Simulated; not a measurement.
An input:

```yaml
crystal:
  lattice:
    - [-1.363226651, 1.363226651, 1.363226651]
    - [1.363226651, -1.363226651, 1.363226651]
    - [1.363226651, 1.363226651, -1.363226651]
  atoms:
    - { symbol: Co, position: [0.0, 0.0, 0.0] }
hamiltonian:
  xc: pbesol
  pseudopotentials:
    kind: paw
    paw:
      Co: "pseudopotentials/Co.paw"
basis:
  ecutwfc: 420
  fft_grid_basis: typed
kpoints:
  mp_grid: { grid: [26, 26, 26], shift: [0, 0, 0] }
magnetization:
  spin_polarized: false
scf:
  occupations: { method: fermi_dirac, width: 0.1 }
```

and its output:

```
Warning: the record states the generating functional pbe (its physics header spells it `PBE`), which answers neither for hamiltonian.xc's functional nor for the pbesol family's — results may be inconsistent (PPs are generated against a specific XC)
Engine: dft, aarch64-unknown-linux-gnu
Pseudopotentials: kind: paw
Pseudopotential: Co, paw, valence charge 17, recommended cutoff 420 eV (normal) 
Functional definition: PBEsol
  exchange = pbesol_x
  correlation = pbesol_c
Crystal: 1 atoms, lattice volume = 10.134 Å³
Basis set: ecut = 420 eV, 201 PW (Γ)
Bands: 13, of which v1, the nominal top of the filled ones, is band 9 counted from 1 (8 counted from 0)
Symmetry: 48 space group operations
Space group: Im-3m (ITA 229), of the structure as read, at distance tolerance 2.2e-5 Å
k-points: 511 of 17576
Non-local potential: Co, projectors of the file, l = 0: 3, l = 1: 2, l = 2: 3, l = 3: 1
PAW form: soft (Blöchl's): semilocal exchange-correlation on the pseudo side does not see the compensation charge
PAW frozen core: Co, regenerated for the run's functional, and the local potential with it (the file was generated under x = pbe(κ = 0.804, μ = 0.2195149727645171), c = pbe(β = 0.06672455060314922))
PAW one-centre angular grid: Co, 590 points (default); XC on 64 Gauss nodes
Initial density: superposition of atomic densities (neutral atoms: chi_scale 0, normalization atom), corrected by the library's trained network
Initial wavefunctions: pseudopotential atomic-orbital guess
Functional: x = pbesol(κ = 0.804, μ = 0.12345679012345678), c = pbesol(β = 0.046)
SCF iter   1: F=—  HF=-5092.636682 eV  |F-HF|=—  |Δ(HF+E_count)|=         —  Δρ=2.32e-2  dr2=2.69e-2  ethr=1.77e-3  ⟨swp⟩=5.0  Hψ=33237  notcnv=0
SCF iter   2: F=—  HF=-5092.631113 eV  |F-HF|=—  |Δ(HF+E_count)|=   5.57e-3  Δρ=3.14e-3  dr2=3.57e-4  ethr=1.58e-4  ⟨swp⟩=2.0  Hψ=12249  notcnv=0
SCF iter   3: F=—  HF=-5092.631240 eV  |F-HF|=—  |Δ(HF+E_count)|=   1.27e-4  Δρ=7.94e-4  dr2=1.57e-5  ethr=2.10e-6  ⟨swp⟩=2.1  Hψ=10786  notcnv=0
SCF iter   4: F=—  HF=-5092.631277 eV  |F-HF|=—  |Δ(HF+E_count)|=   3.74e-5  Δρ=1.60e-4  dr2=8.67e-7  ethr=9.25e-8  ⟨swp⟩=2.0  Hψ=11148  notcnv=0
iter 5 did not close the SCF: its close was put off for the readings that it lacked (scf_convergence_deferred on its scf_iter line)
SCF iter   5: F=-5092.631277 eV  HF=-5092.631277 eV  |F-HF|=7.09e-9  |Δ(HF+E_count)|=   1.62e-7  Δρ=1.19e-5  dr2=9.15e-9  ethr=5.10e-9  ⟨swp⟩=2.8  Hψ=11621  notcnv=0
SCF iter   6: F=-5092.631277 eV  HF=-5092.631277 eV  |F-HF|=9.09e-13  |Δ(HF+E_count)|=   1.67e-9  Δρ=5.95e-7  dr2=1.32e-11  ethr=5.38e-11  ⟨swp⟩=1.1  Hψ=17467  notcnv=0
SCF 1 converged in 6 iterations: F = -5092.631277 eV  dr2 = 1.32e-11
SCF converged after 6 iterations
Free energy (F): -5092.631277 eV
Harris-Foulkes:  -5092.631277 eV  (|F-HF|=9.09e-13)
Internal energy: -5092.524354 eV  (E = F + TS)
E sigma→0 (E₀):  -5092.577816 eV
Entropy (-TS):   -0.106923 eV (-106.923 meV/atom)
Fermi energy:    19.984776 eV
--- Per-component energies (eV) ---
  E_band       = -219.242955
  E_kinetic    = 456.151267
  E_local      = -2734.234023  (includes V_loc(G=0)·N_el)
  E_nonlocal   = 455.735466
  E_hartree    = 1147.916037
  E_xc         = -158.415156
  E_vxc        = -205.407946  (∫ρ·V_xc dr)
  E_paw        = -1482.510760  (= ΣΔE_a)
  E_vpaw       = -487.319757  (= ΣTr[D̂ρ^β])
  E_aug_tail   = 0.000062  (compensation charges beyond the density's cutoff)
  E_ewald      = -2777.355667
  E_core_change = 0.188419  (= ΣΔE_core)
  E_smearing   = -0.106923  (= −TS)
  E_closure    = 0.000000  (closes the sum)
  Σ components = -5092.631277   (vs F -5092.631277, Δ=0.00e0)
```

Cost: the run behind this took 2.3 s on 2 threads (processor not recorded). The program was a development build.
